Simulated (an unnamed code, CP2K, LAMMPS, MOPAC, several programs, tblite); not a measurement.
## CsCl (h-MgO type) from semi-empirical methods to plane-wave DFT

CsCl in the h-MgO structure, relaxed with r2SCAN in the unnamed code, was computed with several methods. Space group P6_3/mmc (No. 194), hexagonal; a = 5.939 Å, c = 6.954 Å in the conventional setting, 53.10 Å³ an atom. Cs has 5 Cl at 3.43–3.48 Å; Cl has 5 Cs at 3.43–3.48 Å. Values at 0 K without nuclear motion; spin polarisation is off, and the phase may be a hypothetical one.

Space group P6_3/mmc (No. 194). a = 5.939 Å, b = 5.939 Å, c = 6.954 Å, α = 90.00°, β = 90.00°, γ = 120.00°
```json
{"atom": "Cs", "site": "2c", "symmetry": "-6m2", "x": "0.3333", "y": "0.6667", "z": "0.2500"}
{"atom": "Cl", "site": "2d", "symmetry": "-6m2", "x": "0.6667", "y": "0.3333", "z": "0.2500"}
```

Gaps and times are for a single point on this cell; volume and bulk modulus come from each method's own relaxation or energy curve at fixed shape, which is too stiff where a cell has free coordinates or axes. Times are rough, from shared hosts (AMD EPYC 9R14), and each method has its own mesh and cell size. A double dagger marks a value from a curve with shape and coordinates held. GFN1-xTB (tblite): levels, charges or heat of formation failed a check of plausibility, so no values are given. PM6 (MOPAC), PM7 (MOPAC), GFN1-xTB (tblite), GFN2-xTB (tblite) treat a cluster of cells at its zone centre, which samples few k points: where these miss a band edge, the gap comes out too large for that reason alone. Gaps from k meshes are read at a limited set of points (mesh, symmetry points, PBE's band edges), so each method's own least gap may be somewhat smaller. Force fields have no electrons; where one was fitted to this phase, its volume and modulus reflect the fit. xTB and the PM methods were fitted mostly to molecules, and can miss a solid's gap by electronvolts. Minimal bases can be far off for gaps. d marks a direct gap, i an indirect one (no mark: not told apart), a dash a value that wasn't computed or didn't pass its checks.

| method | kind | gap (eV) | own volume (Å³/atom) | bulk modulus (GPa) | atoms computed | processor time |
| --- | --- | --- | --- | --- | --- | --- |
| ffield.eim (LAMMPS) | force field | – | – | – | 4 | – |
| PM7 (MOPAC) | semi-empirical | 8.43 | – | – | 32 | – |
| GFN1-xTB (tblite) | tight binding | – | – | – | 32 | – |
| light PBE (260 eV and a coarse mesh) | light plane-wave | 4.48 d | – | – | 4 | 1.1 s |
| PM6 (MOPAC) | semi-empirical | 10.80 | – | – | 32 | – |
| GFN2-xTB (tblite) | tight binding | 3.95 | 56.90‡ | 2‡ | 32 | – |
| PBE | semilocal | 4.49 d | 54.11 | 10‡ | 4 | 3.6 s |
| r2SCAN | semilocal | 5.09 d | 53.10 | 11‡ | 4 | 8.9 s |
| PBE/SZV (CP2K) | small basis | 2.68 d | 57.79‡ | 11‡ | 4 | – |
| PBE/DZVP (CP2K) | small basis | 4.47 d | 53.88‡ | 11‡ | 4 | – |

Against r2SCAN (5.09 eV) and with closed or daggered gaps left aside, the nearest gap at the points sampled is that of PBE (-0.60 eV) and the farthest that of PM6 (MOPAC) (+5.71 eV). r2SCAN is only a yardstick of convenience: semilocal gaps usually lie below measured ones, which GLLB-SC and hybrids aim to mend.

Volumes against r2SCAN's: PBE +1.9 %.

Runs without a result: GLLB-SC (GPAW) (single point), PBE/single zeta (GPAW) (single point, out of time).

Relaxed on its own, the cell leaves this structure with ffield.eim (LAMMPS), so no volume is listed.

Spin-orbit coupling is left out.
